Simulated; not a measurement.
Level of theory: DFT PBE, scalar-relativistic, plane waves, PAW. Cutoff 420 eV, Γ-centred meshes of about 0.25 Å⁻¹ or finer for metals and 0.3 Å⁻¹ for insulators (2π included), Gaussian smearing. Collinear spin where magnetic atoms keep a moment.

Temperature and zero-point effects are left out.

Two relaxed structures of ScTiTe₃:

A. (ferromagnetic moments up to 0.7 μB)

```
Sc Ti Te
1.0
     1.95429   -6.63792    0.00000
     1.95429    6.63792    0.00000
     0.00000    0.00000   10.09468
Sc Ti Te
2 2 6
Cartesian
  1.9543 3.3802 2.5237
  1.9543 -3.3802 7.5710
  0.0000 0.0000 0.0000
  0.0000 0.0000 5.0473
  1.9543 5.4660 7.5710
  1.9543 -5.4660 2.5237
  1.9543 1.9237 9.4693
  1.9543 -1.9237 4.4219
  1.9543 -1.9237 0.6254
  1.9543 1.9237 5.6728
```

B. (ferromagnetic moments up to 0.8 μB)

```
Sc Ti Te
1.0
     2.00835    1.15952   10.38059
    -2.00835    1.15952   10.38059
     0.00000   -2.31904   10.38059
Sc Ti Te
1 1 3
Direct
  0.39266 0.39266 0.39266
  0.60786 0.60786 0.60786
  0.22446 0.22446 0.22446
  0.77800 0.77800 0.77800
  0.99701 0.99701 0.99701
```

Question: Which would you expect to be lower, and how large is the difference?

Answer: B is lower, by 26 meV/atom. A has space group Cmcm (No. 63), 26.2 Å³/atom and no gap on its mesh; B has Sc and Ti ordered on tetradymite sites, space group R3m (No. 160), 29.0 Å³/atom and no gap. Counting Te atoms around Sc and Ti (those within 1.25 times the shortest such distance or 1.15 times the sum of covalent radii, 1.27 where that leaves under three; a plus sign parts nearer from farther groups), A has Sc 6+2, Ti 6 and B has Sc 6, Ti 6. In A, Sc is surrounded by 6 Te at 2.95–3.03 Å and 2 Te at 3.47 Å; around Ti lie 6 Te at 2.78–2.81 Å; Te on a site of symmetry m2m has 2 Ti at 2.78 Å and 2 Sc at 2.95 Å; 1 more site not described. In B, Sc has 3 Te at 2.83 Å and 3 Te at 3.02 Å; Ti has 6 Te at 2.79–2.90 Å; around Te on its first site lie 3 Ti at 2.79 Å; 2 more sites not described. Both come from trial cells of a structure search, whose lowest cell (R-3, 28.2 Å³/atom) lies 82 meV/atom below the lower of the two.

The k mesh leaves some 4 meV/atom of noise in the energy of each metallic cell. Weakly bound directions are ill-defined at this level, which has no dispersion term (R3m), and this can change margins and order among such cells. These runs have no spin–orbit coupling, which can matter for Te. The magnetic state reached may not be the lowest. Cells relaxed within their symmetry can be saddle points. Some candidate types were left out of the draw beforehand, so a known form may be missing.

Time and hardware: 3 of the runs behind this (PBE cell relaxation; inputs of 5 to 10 atoms) needed 5 to 14 min of wall time each, on one thread of Intel Xeon 6975P-C (Granite Rapids). Launch command: `dft run input.yaml --threads 1 --pin off --max-ram 2560MiB --backend cpu --events-out ev --progress --plain --runs-dir out`. The hosts were shared with other jobs. The program was a development build.
